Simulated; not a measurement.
## 4 guesses for TiGe₄W and where they end

All numbers below come from an electronic-structure code, DFT PBE, scalar-relativistic, plane waves, PAW. All cells share a 420 eV cutoff and Γ-centred k meshes spaced about 0.3 Å⁻¹ or finer (0.25 for metals, 2π included). No spin polarisation in the final relaxations.

Each guess was relaxed in cell and atoms at zero pressure, within the symmetry of its start. All energies are static (0 K, no zero-point motion). Coordination counts Ge atoms around Ti and W (those within 1.25 times the shortest such distance or 1.15 times the sum of covalent radii, 1.27 where that leaves under three).

```json
{"guess": "1", "made from": "a cell proposed by chemical analogy", "start group": "P4/nmm", "V start (Å³/atom)": "17.3", "end group": "?", "V end (Å³/atom)": "?", "coordination at the end": "?", "gap on mesh (eV)": "?", "E over the lowest end (meV/atom)": "?"}
{"guess": "2", "made from": "a cell proposed by chemical analogy", "start group": "P4/mmm", "V start (Å³/atom)": "17.3", "end group": "P4/mmm", "V end (Å³/atom)": "15.8", "coordination at the end": "Ti 10, W 10", "gap on mesh (eV)": "0", "E over the lowest end (meV/atom)": "7"}
{"guess": "3", "made from": "a cell proposed by chemical analogy", "start group": "F222", "V start (Å³/atom)": "17.3", "end group": "F222", "V end (Å³/atom)": "15.8", "coordination at the end": "Ti 10, W 10", "gap on mesh (eV)": "0", "E over the lowest end (meV/atom)": "0"}
{"guess": "4", "made from": "MnFeSn4 type", "start group": "I422", "V start (Å³/atom)": "16.0", "end group": "I422", "V end (Å³/atom)": "17.2", "coordination at the end": "Ti 8, W 8", "gap on mesh (eV)": "0", "E over the lowest end (meV/atom)": "95"}
```

Guess 1 as it starts:

```yaml
crystal:
  lattice:
    - [3.48600, 0.00000, 0.00000]
    - [0.00000, 3.48600, 0.00000]
    - [0.00000, 0.00000, 17.08000]
  atoms:
    - { symbol: Ti, position: [0.00000, 0.50000, 0.12500] }
    - { symbol: Ti, position: [0.50000, 0.00000, 0.87500] }
    - { symbol: Ge, position: [0.50000, 0.00000, 0.04170] }
    - { symbol: Ge, position: [0.50000, 0.00000, 0.20830] }
    - { symbol: Ge, position: [0.00000, 0.50000, 0.95830] }
    - { symbol: Ge, position: [0.00000, 0.50000, 0.79170] }
    - { symbol: Ge, position: [0.00000, 0.50000, 0.29170] }
    - { symbol: Ge, position: [0.00000, 0.50000, 0.45830] }
    - { symbol: Ge, position: [0.50000, 0.00000, 0.70830] }
    - { symbol: Ge, position: [0.50000, 0.00000, 0.54170] }
    - { symbol: W, position: [0.50000, 0.00000, 0.37500] }
    - { symbol: W, position: [0.00000, 0.50000, 0.62500] }
```

**Question.** Predict the end of this guess and its energy over the lowest end.

**Answer.** It ends in space group P4/nmm (No. 129), with a = 3.346 Å, c = 16.962 Å, 15.8 Å³/atom and no gap; its coordination is Ti 10, W 10. It lies 14 meV/atom over the lowest end, within the noise of guess 2 and below guess 4. Counting Ge atoms around Ti and W, this end and the lowest (guess 3) both have Ti 10, W 10. The lowest (guess 3) holds Ge–Ge nets (shortest 2.60 Å); in this end the shortest Ge–Ge distance is 2.72 Å, near bonding range too.

```cif
data_structure
_symmetry_space_group_name_H-M 'P4/nmm:1'
_symmetry_Int_Tables_number 129
_cell_length_a 3.3455
_cell_length_b 3.3455
_cell_length_c 16.9619
_cell_angle_alpha 90.000
_cell_angle_beta 90.000
_cell_angle_gamma 90.000
_cell_volume 189.85
loop_
_atom_site_label
_atom_site_type_symbol
_atom_site_symmetry_multiplicity
_atom_site_Wyckoff_symbol
_atom_site_fract_x
_atom_site_fract_y
_atom_site_fract_z
_atom_site_occupancy
Ti1 Ti 2 c 0.00000 0.50000 0.12935 1
Ge1 Ge 2 c 0.50000 0.00000 0.04391 1
Ge2 Ge 2 c 0.50000 0.00000 0.20989 1
Ge3 Ge 2 c 0.00000 0.50000 0.29581 1
Ge4 Ge 2 c 0.00000 0.50000 0.45642 1
W1 W 2 c 0.50000 0.00000 0.37857 1
```

Formation energies are uncorrected and refer to the elements' standard structures at the same level.

**Question.** Is the lowest end bound against the elements?

**Answer.** Yes: its formation energy is −0.13 eV/atom. It lies below the elements, which doesn't yet make it stable against other compounds or structures.

The k mesh leaves some 4 meV/atom of noise in the energy of each metallic cell. Spin–orbit coupling, which can matter for W, is left out. With atoms moved at random, F222 and P4/nmm came back. Without a clear test, and held by symmetry: P4/mmm and I422. A lower structure may well exist outside this small set. Some structure types and database cells were kept out of the candidates from the start, so a known form may be missing.

Timing: 8 of the runs behind this (PBE cell relaxation; inputs of 6 to 12 atoms) needed 12 s to 2.2 min of wall time each (median 35 s), on one thread of Intel Xeon 6975P-C (Granite Rapids). Launch command: `dft run input.yaml --threads 1 --pin off --max-ram 2560MiB --backend cpu --events-out ev --progress --plain --runs-dir out`. The hosts were shared, and the program was a development build.
